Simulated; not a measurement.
# Os, fcc: geometry optimisation

Method: DFT, RPBE, plane waves (420 eV) with PAW, scalar-relativistic. (PAW data from PBE, frozen cores regenerated.)

k-point mesh 14×14×14, Fermi-Dirac smearing 0.1 eV, no spin polarisation. Cell and atoms relax.

Starting structure:

```cif
data_structure
_symmetry_space_group_name_H-M 'P 1'
_symmetry_Int_Tables_number 1
_cell_length_a 2.7047
_cell_length_b 2.7047
_cell_length_c 2.7047
_cell_angle_alpha 60.000
_cell_angle_beta 60.000
_cell_angle_gamma 60.000
_cell_volume 13.99
loop_
_atom_site_label
_atom_site_type_symbol
_atom_site_fract_x
_atom_site_fract_y
_atom_site_fract_z
_atom_site_occupancy
Os1 Os 0.00000 0.00000 0.00000 1
```

Question: What cell does the relaxation end in?

Answer: Fm-3m with a = 3.871 Å; 14.50 Å³ per atom against 13.99 at the start (3.6 %).

Question: How much energy does the relaxation gain?

Answer: 22.2 meV per atom.

Path of the relaxation (the plane waves are chosen anew near the end, which can shift the energy a little):

```
step  E − E(final) (meV/atom)  V (Å³/atom)  P (GPa)  max force (eV/Å)
   0                    22.20       13.991    14.54             0.000
   1                     0.67       14.566    -1.70             0.000
   2                     0.27       14.500    -0.02             0.000
   3                     0.00       14.500    -0.05             0.000
   4                     0.00       14.498     0.00             0.000
   5                     0.00       14.498     0.00             0.000
```

The RPBE relaxation behind this took 3.2 s of wall time on 2 threads (processor not recorded). The program was a development build.
